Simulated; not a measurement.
# Structure relaxation of TaMn2

Method: DFT PBE, scalar-relativistic, plane waves, PAW. Cutoff 420 eV, Γ-centred k mesh, Gaussian smearing, collinear spin, first started from parallel moments.

TaMn2 was placed on the cadmium chloride structure type (R-3m, No. 166), with Ta in place of Cd, Mn in place of Cl, at a guessed volume.

```yaml
crystal:
  lattice:
    - [1.56998, 0.90643, 4.74174]
    - [-1.56998, 0.90643, 4.74174]
    - [0.00000, -1.81286, 4.74174]
  atoms:
    - { symbol: Ta, position: [0.00000, 0.00000, 0.00000] }
    - { symbol: Mn, position: [0.75000, 0.75000, 0.75000] }
    - { symbol: Mn, position: [0.25000, 0.25000, 0.25000] }
```

Cell and atoms relax at zero pressure; the relaxation can't lower the symmetry of the start. After a coarse first stage the cell is made exact in the group found at 0.06 Å.

Energies over the elements count from the elements' standard structures at the same level, with no empirical corrections.

What does it relax into?

It keeps R-3m (No. 166), but not the shape of the type it started on. Conventional cell: a = 2.725 Å, c = 19.107 Å. Ta is coordinated by 6 Ta at 2.73 Å and 6 Mn at 2.82 Å; around Mn lie 3 Mn at 2.30 Å, 6 Mn at 2.73 Å and 3 Ta at 2.82 Å.

Space group R-3m:H (No. 166). a = 2.725 Å, b = 2.725 Å, c = 19.107 Å, α = 90.00°, β = 90.00°, γ = 120.00°
```csv
atom,site,symmetry,x,y,z
Ta,3a,-3m,0.0000,0.0000,0.0000
Mn,6c,3m,0.0000,0.0000,0.7894
```

What are its volume, energy, gap and moment?

The volume per atom is 13.65 Å³, the density is 11.79 g/cm³ and the energy over the elements is 0.34 eV/atom. The gap on the 18×18×18 mesh is 0 eV (a metal), the net moment per atom is 0.00 μB and the largest site moment is 0.00 μB.

The final run used a 18×18×18 mesh on its 3-atom cell and 0.10 eV smearing. For metals, differences of a few meV/atom aren't resolved. Spin–orbit coupling is left out. Symmetry constrained the relaxation, so the result can be a saddle point.

Cost: 3 runs of about 34 core-minutes in all, on Intel Xeon Platinum 8488C (Sapphire Rapids) (shared hosts).